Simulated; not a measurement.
An input:

```yaml
crystal:
  lattice:
    - [0.0, 4.3683114087, 4.3683114087]
    - [4.3683114087, 0.0, 4.3683114087]
    - [4.3683114087, 4.3683114087, 0.0]
  atoms:
    - { symbol: Ca, position: [0.125, 0.125, 0.125] }
    - { symbol: Ca, position: [0.875, 0.875, 0.875] }
hamiltonian:
  xc: revpbe
  pseudopotentials:
    kind: paw
    paw:
      Ca: "pseudopotentials/Ca.paw"
basis:
  ecutwfc: 420
  fft_grid_basis: typed
kpoints:
  mp_grid: { grid: [10, 10, 10], shift: [0, 0, 0] }
magnetization:
  spin_polarized: false
scf:
  occupations: { method: fermi_dirac, width: 0.1 }
```

Output

```
Engine: dft, x86_64-unknown-linux-gnu
Pseudopotentials: kind: paw
Pseudopotential: Ca, paw, valence charge 10, recommended cutoff 420 eV (normal) 
Functional definition: revPBE
  parameter kappa = 1.245
  parameter beta = 0.06672455060314922
  exchange = pbe_x(kappa = kappa, mu = beta*pi^2/3)
  correlation = pbe_c(beta = beta)
Crystal: 2 atoms, lattice volume = 166.713 Å³
Basis set: ecut = 420 eV, 3287 PW (Γ)
Bands: 14, of which v1, the nominal top of the filled ones, is band 10 counted from 1 (9 counted from 0)
Symmetry: 48 space group operations
Space group: Fd-3m (ITA 227), of the structure as read, at distance tolerance 5.5e-5 Å
k-points: 47 of 1000
Non-local potential: Ca, projectors of the file, l = 0: 3, l = 1: 2, l = 2: 2
PAW form: soft (Blöchl's): semilocal exchange-correlation on the pseudo side does not see the compensation charge
PAW frozen core: Ca, regenerated for the run's functional, and the local potential with it (the file was generated under x = pbe(κ = 0.804, μ = 0.2195149727645171), c = pbe(β = 0.06672455060314922))
PAW one-centre angular grid: Ca, 110 points (default); XC on 64 Gauss nodes
Initial density: superposition of atomic densities (neutral atoms: chi_scale 0, normalization atom), corrected by the library's trained network
Initial wavefunctions: pseudopotential atomic-orbital guess
Functional: x = revpbe(κ = 1.245, μ = 0.2195149727645171), c = pbe(β = 0.06672455060314922)
SCF iter   1: F=—  HF=-3637.983911 eV  |F-HF|=—  |Δ(HF+E_count)|=         —  Δρ=2.17e-3  dr2=3.17e-2  ethr=1.77e-3  ⟨swp⟩=8.0  Hψ=9902  notcnv=0
automatic band count: the SCF goes on with 18 bands, as 14 were too few: the levels above may hold too much charge
SCF iter   2: F=—  HF=-3637.985502 eV  |F-HF|=—  |Δ(HF+E_count)|=   1.59e-3  Δρ=7.84e-4  dr2=4.60e-3  ethr=1.58e-4  ⟨swp⟩=1.2  Hψ=1232  notcnv=0
SCF iter   3: F=—  HF=-3637.986313 eV  |F-HF|=—  |Δ(HF+E_count)|=   8.11e-4  Δρ=2.48e-4  dr2=3.90e-4  ethr=2.30e-5  ⟨swp⟩=2.0  Hψ=933  notcnv=0
SCF iter   4: F=—  HF=-3637.986467 eV  |F-HF|=—  |Δ(HF+E_count)|=   1.54e-4  Δρ=9.53e-5  dr2=1.47e-5  ethr=1.95e-6  ⟨swp⟩=2.1  Hψ=1165  notcnv=0
SCF iter   5: F=—  HF=-3637.986556 eV  |F-HF|=—  |Δ(HF+E_count)|=   8.90e-5  Δρ=2.43e-5  dr2=1.60e-6  ethr=7.34e-8  ⟨swp⟩=2.6  Hψ=1545  notcnv=0
SCF iter   6: F=-3637.986559 eV  HF=-3637.986559 eV  |F-HF|=5.78e-8  |Δ(HF+E_count)|=   2.89e-6  Δρ=3.00e-6  dr2=1.85e-8  ethr=5.00e-10  ⟨swp⟩=1.0  Hψ=2066  notcnv=0
SCF 1 converged in 6 iterations: F = -3637.986559 eV  dr2 = 1.85e-8
SCF converged after 6 iterations
Free energy (F): -3637.986559 eV
Harris-Foulkes:  -3637.986559 eV  (|F-HF|=5.78e-8)
Internal energy: -3637.879710 eV  (E = F + TS)
E sigma→0 (E₀):  -3637.933135 eV
Entropy (-TS):   -0.106849 eV (-53.424 meV/atom)
Fermi energy:    1.409445 eV
--- Per-component energies (eV) ---
  E_band       = -440.667812
  E_kinetic    = 546.430415
  E_local      = -2211.866989  (includes V_loc(G=0)·N_el)
  E_nonlocal   = 125.801914
  E_hartree    = 780.910960
  E_xc         = -269.653859
  E_vxc        = -334.883621  (∫ρ·V_xc dr)
  E_paw        = -1721.578738  (= ΣΔE_a)
  E_vpaw       = -127.969086  (= ΣTr[D̂ρ^β])
  E_aug_tail   = -0.000012  (compensation charges beyond the density's cutoff)
  E_ewald      = -887.848585
  E_core_change = -0.074816  (= ΣΔE_core)
  E_smearing   = -0.106849  (= −TS)
  E_closure    = 0.000000  (closes the sum)
  Σ components = -3637.986559   (vs F -3637.986559, Δ=0.00e0)
```

Cost: the run behind this (2 atoms in its input) took 3.1 s (wall time) on 2 threads of Intel Xeon Platinum 8259CL (Skylake/Cascade Lake). The host was shared, so the time is rough. The program was a development build.
